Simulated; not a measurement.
A crystal relaxed with r2SCAN has space group Cm (No. 8) and a = 12.822 Å, b = 3.846 Å, c = 6.736 Å, β = 99.5°.

```json
{"atom": "B", "site": "2a", "x": "0.0011", "y": "0.0000", "z": "0.0048"}
{"atom": "Al", "site": "2a", "x": "0.0011", "y": "0.5000", "z": "0.4987"}
{"atom": "Al", "site": "2a", "x": "0.2463", "y": "0.5000", "z": "0.2384"}
{"atom": "Al", "site": "2a", "x": "0.2532", "y": "0.0000", "z": "0.7632"}
{"atom": "Xx", "site": "2a", "x": "0.4474", "y": "0.0000", "z": "0.8436"}
{"atom": "Xx", "site": "2a", "x": "0.4404", "y": "0.5000", "z": "0.2807"}
{"atom": "Xx", "site": "2a", "x": "0.1666", "y": "0.0000", "z": "0.0566"}
{"atom": "Xx", "site": "2a", "x": "0.1938", "y": "0.5000", "z": "0.5640"}
```

With r2SCAN the valence top lies at Γ and the conduction bottom at Y₂, 1.08 eV higher; the smallest vertical gap, at Γ, is 1.19 eV. The HSE06 gap is indirect, 1.52 eV (Γ to Y₂), below the direct gap of 1.63 eV at Γ. Meshes: r2SCAN 8×8×4, HSE06 4×4×2.

**Question.** Which element is Xx?
A. As
B. N
C. P
D. Sb

**Answer.** A. Xx is As: an ordered 8-atom cell of Al₃BAs₄ on the zincblende lattice (Cm). Around B lie 4 As at 2.09–2.26 Å; around Al lie 4 As at 2.44–2.53 Å; around Al lie 4 As at 2.40–2.46 Å; around As lie 2 B at 2.26 Å and 2 Al at 2.46–2.53 Å; around As lie 1 B at 2.13 Å and 3 Al at 2.46–2.47 Å; around As lie 1 B at 2.09 Å and 3 Al at 2.41–2.42 Å; around As lie 4 Al at 2.40–2.44 Å.

Note: simulated data, non-magnetic, for a generated structure that need not be the stable one.

The runs are scalar-relativistic, without spin-orbit coupling.

The meshes of the hybrids are coarse, so their gaps aren't converged to the digits shown.

Cost: 6 timed runs behind this (inputs of 8 atoms) needed 36 s to 4.4 min of wall time each (median 80 s), on 4 threads of AMD EPYC (Zen 3). Among them: r2SCAN single point, 48 s; r2SCAN relaxation, 85 s; HSE06 single point, 4.4 min. Launch command: `dft run input.yaml --threads 4 --pin off --max-ram 6451MiB --backend cpu --events-out ev --progress --plain --runs-dir out`. This isn't a like-for-like benchmark. The hosts were shared, so the times are rough. The program was a development build.
